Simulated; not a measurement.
**Relaxing BiMo₃**

These are results of an electronic-structure code, DFT PBE, scalar-relativistic, plane waves, PAW, not measurements. Cutoff 420 eV, Γ-centred k mesh, Gaussian smearing, no spin polarisation in the final step.

BiMo₃ was placed on the Na3As structure type (P6_3/mmc, No. 194), with Bi in place of As, Mo in place of Na, at a guessed volume.

```
Bi Mo
1.0
     4.85780    0.00000    0.00000
    -2.42890    4.20698    0.00000
     0.00000    0.00000    8.48670
Bi Mo
2 6
Direct
  0.33333 0.66667 0.25000
  0.66667 0.33333 0.75000
  0.00000 0.00000 0.25000
  0.00000 0.00000 0.75000
  0.33333 0.66667 0.58330
  0.66667 0.33333 0.08330
  0.33333 0.66667 0.91670
  0.66667 0.33333 0.41670
```

Cell and atoms relax at zero pressure; the relaxation can't lower the symmetry of the start. After a coarse first stage the cell is made exact in the group found at 0.06 Å.

Energies over the elements count from the elements' standard structures at the same level, with no empirical corrections.

Task: Which crystal results?

Result: It keeps P6_3/mmc (No. 194). The result has the Na3As structure. Conventional cell: a = 4.767 Å, c = 7.932 Å. Around Bi lie 5 Mo at 2.75–2.78 Å and 6 Mo at 3.00 Å; Mo on Wyckoff site b (2 atoms of the primitive cell) has 3 Bi at 2.75 Å and 6 Mo at 3.00 Å; around Mo on Wyckoff site f (4 atoms of the primitive cell) lie 1 Mo at 2.38 Å.

```xyz
8
Lattice="4.7672 0.0000 0.0000 -2.3836 4.1285 0.0000 0.0000 0.0000 7.9321" Properties=species:S:1:pos:R:3 pbc="T T T"
Bi    0.0000    2.7523    1.9830
Bi    2.3836    1.3762    5.9491
Mo    0.0000    0.0000    1.9830
Mo    0.0000    0.0000    5.9491
Mo    0.0000    2.7523    4.7581
Mo    2.3836    1.3762    0.7920
Mo    0.0000    2.7523    7.1401
Mo    2.3836    1.3762    3.1740
```

Task: What are its volume, energy, density and gap?

Result: The volume per atom is 19.51 Å³ and the density is 10.57 g/cm³. The energy over the elements is 1.14 eV/atom and the gap on the 12×12×6 mesh is 0 eV (a metal).

The final run used a 12×12×6 mesh on its 8-atom cell and 0.10 eV smearing. The k mesh leaves about 4 meV/atom of noise in metals. Spin–orbit coupling is left out. A structure relaxed within its symmetry needn't be a true minimum.

Cost: 3 runs of about 7.1 core-minutes in all, on AMD EPYC 7R43 (Zen 3) (shared hosts).